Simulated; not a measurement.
## Structure search for Zn3GeO

Level of theory: DFT PBE, scalar-relativistic, plane waves, PAW. Settings: cutoff 420 eV, Γ-centred meshes spaced at most about 0.3 Å⁻¹, and about 0.25 Å⁻¹ or finer for metals (2π included), Gaussian smearing. No spin polarisation.

The zero of energy is the elements' standard structures at the same level (O₂ as a molecule); no fitted shifts are applied.

All energies are static (0 K, no zero-point motion). Larger cells and other orderings weren't all tried, so the list isn't exhaustive. The zero gap of Pm-3m at 15.1 Å³/atom may come from the functional, which often closes small gaps.

Invented guesses were relaxed alike, and ends that match in structure were merged. ΔE counts from the first row. Coordination counts Ge or Zn atoms around O (for each partner element, those within 1.25 times its shortest distance or 1.15 times the sum of covalent radii, where it is the nearest in units of that sum or under 1.3; the shortest distance is added where it is long for a bond). The ends were matched against large subsets of the Crystallography Open Database and the Materials Project, so a missing match doesn't prove that a structure is unreported.

| # | reached from | type and space group | atoms | Å³/atom | coordination | ΔE (meV/atom) | gap on mesh (eV) | in databases |
| --- | --- | --- | --- | --- | --- | --- | --- | --- |
| 1 | random cell | P4/mmm (No. 123) | 5 | 15.4 | O 4 | 0 | 0.00 | no match |
| 2 | Sm3AlN type (Pm-3m) | antiperovskite, Pm-3m (No. 221) | 5 | 15.1 | O 6 | 87 | 0.00 | no match |
| 3 | KAgCl3 type (P4mm) | P4mm (No. 99) | 5 | 18.5 | O 4 | 101 | 0.00 | no match |
| 4 | random cell | P6/mmm (No. 191) | 5 | 18.4 | O 2 | 133 | 0.00 | no match |
| 5 | CsAgBr3 type (Pm-3m) | antiperovskite, Pm-3m (No. 221) | 5 | 20.2 | O 12 from 3.3 Å | 716 | 0.00 | no match |

The lowest: Space group P4/mmm (No. 123), tetragonal, a = 3.034 Å, c = 8.374 Å. Around Zn on a site of symmetry 4mm lie 1 Ge at 2.54 Å, 4 Zn at 2.70 Å, 4 Zn at 3.03 Å, 1 Zn at 3.29 Å and 4 O at 3.33 Å; Zn on a site of symmetry 4/mmm is surrounded by 8 Zn at 2.70 Å and 4 Zn at 3.03 Å; Ge is surrounded by 4 O at 2.15 Å and 2 Zn at 2.54 Å; around O lie 4 Ge at 2.15 Å, 4 O at 3.03 Å and 8 Zn at 3.33 Å. Its energy over the elements is −0.17 eV/atom. Whether it is stable depends on the other phases of the system, which aren't compared here. An observed structure of this formula, if there is one, may be missing.

```xyz
5
Lattice="3.0337 0.0000 0.0000 0.0000 3.0337 0.0000 0.0000 0.0000 8.3741" Properties=species:S:1:pos:R:3 pbc="T T T"
Zn    0.0000    0.0000    6.7306
Zn    0.0000    0.0000    1.6435
Zn    1.5169    1.5169    0.0000
Ge    0.0000    0.0000    4.1871
O     1.5169    1.5169    4.1871
```

The second: Space group Pm-3m (No. 221), cubic, a = 4.230 Å. Zn has 2 O at 2.12 Å, 4 Ge at 2.99 Å and 8 Zn at 2.99 Å; around Ge lie 12 Zn at 2.99 Å; O is surrounded by 6 Zn at 2.12 Å. Counting Ge or Zn atoms around O, the first has O 4 and the second has O 6. Cells relaxed within their symmetry can be saddle points.

```
Zn Ge O
1.0
     4.23011    0.00000    0.00000
     0.00000    4.23011    0.00000
     0.00000    0.00000    4.23011
Zn Ge O
3 1 1
Direct
  0.50000 0.50000 0.00000
  0.50000 0.00000 0.50000
  0.00000 0.50000 0.50000
  0.00000 0.00000 0.00000
  0.50000 0.50000 0.50000
```

Some candidate types were left out of the draw beforehand, so a known form may be missing.
